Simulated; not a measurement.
AlCu: the effect of functional

AlCu:

```xyz
2
Lattice="0.0000 2.2568 2.2568 2.2568 0.0000 2.2568 2.2568 2.2568 0.0000" Properties=species:S:1:pos:R:3 pbc="T T T"
Al    3.3852    3.3852    3.3852
Cu    0.0000    0.0000    0.0000
```

The cell was built by a generator and needn't be a form met in nature.

Alike in all runs:

```yaml
Program: an electronic-structure code
Task: band structure
Potentials_or_basis: built-in PAW
k_mesh: 10 × 10 × 10
Occupations: fermi-dirac, width 0.05 eV
Spin: no spin polarisation
```

| functional | cutoff | pressure (GPa) |
| --- | --- | --- |
| LDA | 420 eV (not typed: the program's choice for these potentials) | 102.2 |
| PBE | 420 eV (not typed: the program's choice for these potentials) | 114.6 |
| PBEsol | 420 eV (not typed: the program's choice for these potentials) | 108.4 |
| RPBE | 420 eV (not typed: the program's choice for these potentials) | 119.0 |
| revPBE | 420 eV (not typed: the program's choice for these potentials) | 117.9 |
| BLYP | 420 eV (not typed: the program's choice for these potentials) | 120.5 |
| r2SCAN | 500 eV (not typed: the program's choice for these potentials) | ? |

**Question.** What does the run with functional r2SCAN give?

**Answer.** Pressure 111.3 GPa.

Caveats: the pressure on the cell as given is tens of GPa; the PAW data sets come from PBE, with cores solved anew for the run's functional, which leaves a small shift of forces and pressure (some runs).

Wall time of the runs with 2 atoms in the input: BLYP band structure, 2.2 s; PBE band structure, 2.3 s; RPBE band structure, 2.3 s; PBEsol band structure, 2.4 s; revPBE band structure, 3 s; LDA band structure, 3.2 s; r2SCAN band structure, 4.2 s. They ran on 2 threads of Arm Neoverse V2. Each time covers all that its run computed. The hosts were shared with other jobs. The program was a development build.
